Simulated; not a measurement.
Structure search for TiSb₂N₃

All numbers below come from DFT PBE, scalar-relativistic, plane waves, PAW. Settings: cutoff 420 eV, Γ-centred meshes spaced at most about 0.3 Å⁻¹, and about 0.25 Å⁻¹ or finer for metals (2π included), Gaussian smearing. Spin is collinear in cells that carry moments; the others ran without spin or lost their moments.

The zero of energy is the elements' standard structures at the same level (N₂ as a molecule); no fitted shifts are applied.

Temperature and zero-point effects are left out. Only the structures computed here compete, so a lower one can exist. The k mesh leaves some 4 meV/atom of noise in the energy of each metallic cell. Weakly bound directions are ill-defined at this level, which has no dispersion term (Cmmm, P4mm), and this can change margins and order among such cells. These runs have no spin–orbit coupling, which can matter for Sb. A magnetic state wasn't ruled out in cells without spin, among them R-3m, Cmmm, P4mm, Pmm2 at 16.5 Å³/atom, Pmm2 at 16.0 Å³/atom. Another magnetic order may lie lower.

Invented guesses were relaxed alike, and ends that match in structure, energy and magnetic state were merged. ΔE counts from the first row. Coordination counts N atoms around Sb and Ti (those within 1.25 times the shortest such distance or 1.15 times the sum of covalent radii; a plus sign parts nearer from farther groups; the shortest distance is added where it is long for a bond; a slash parts the counts of unlike sites).

```tsv
#	reached from	type and space group	atoms	Å³/atom	coordination	ΔE (meV/atom)	gap on mesh (eV)	moments
1	random cell	R-3m (No. 166)	6	14.4	Ti 6, Sb 3	0	0.00	none
2	NaCu2O3 type (Cmmm)	Cmmm (No. 65)	6	15.9	Ti 4+4, Sb 3	7	0.00	none
3	MnAl2Cr3 type (P4mm)	P4mm (No. 99)	6	15.5	Ti 4, Sb 5	52	0.00	none
4	Zr2Sb3Pd type (P-4m2)	P-4m2 (No. 115)	6	15.0	Ti 4, Sb 5	83	0.00	parallel, 0.5 μB
5	random cell	Pmm2 (No. 25)	6	16.5	Ti 2+2, Sb 4	104	0.00	none
6	Nd2Ge3Pd type (Pmm2)	Pmm2 (No. 25)	6	16.0	Ti 3, Sb 4 from 2.5 Å/4+4 from 2.5 Å	128	0.00	none
```

The lowest: Space group R-3m (No. 166), trigonal, a = 5.841 Å, c = 8.750 Å. Ti has 6 N at 2.23 Å and 2 Sb at 2.76 Å; Sb has 3 N at 2.13 Å and 1 Ti at 2.76 Å; N is surrounded by 2 Sb at 2.13 Å and 2 Ti at 2.23 Å. Its energy over the elements is +0.21 eV/atom. The separate elements lie lower, so it is unstable against them. An observed structure of this formula, if there is one, may be missing.

Space group R-3m:H (No. 166). a = 5.841 Å, b = 5.841 Å, c = 8.750 Å, α = 90.00°, β = 90.00°, γ = 120.00°
```
atom  site  symmetry       x       y       z
  Ti    3a       -3m  0.0000  0.0000  0.0000
  Sb    6c        3m  0.3333  0.6667  0.3514
   N    9d      .2/m  0.1667  0.3333  0.8333
```

The second: Space group Cmmm (No. 65), orthorhombic, a = 4.173 Å, b = 15.344 Å, c = 2.988 Å. Ti is surrounded by 4 N at 2.09 Å and 4 N at 2.57 Å; Sb is surrounded by 3 N at 2.13–2.19 Å and 2 Sb at 2.99 Å; N on a site of symmetry m2m has 2 Ti at 2.09 Å and 2 Sb at 2.19 Å; around N on a site of symmetry mmm lie 2 Sb at 2.13 Å. Counting N atoms around Sb and Ti, the first has Ti 6, Sb 3 and the second has Ti 4+4, Sb 3. The second holds Sb–Sb chains (shortest 2.99 Å); in the first the shortest Sb–Sb distance is 3.23 Å, near bonding range too. Cells relaxed within their symmetry can be saddle points. Some types were kept out of the candidates beforehand, so the set may lack a known form.
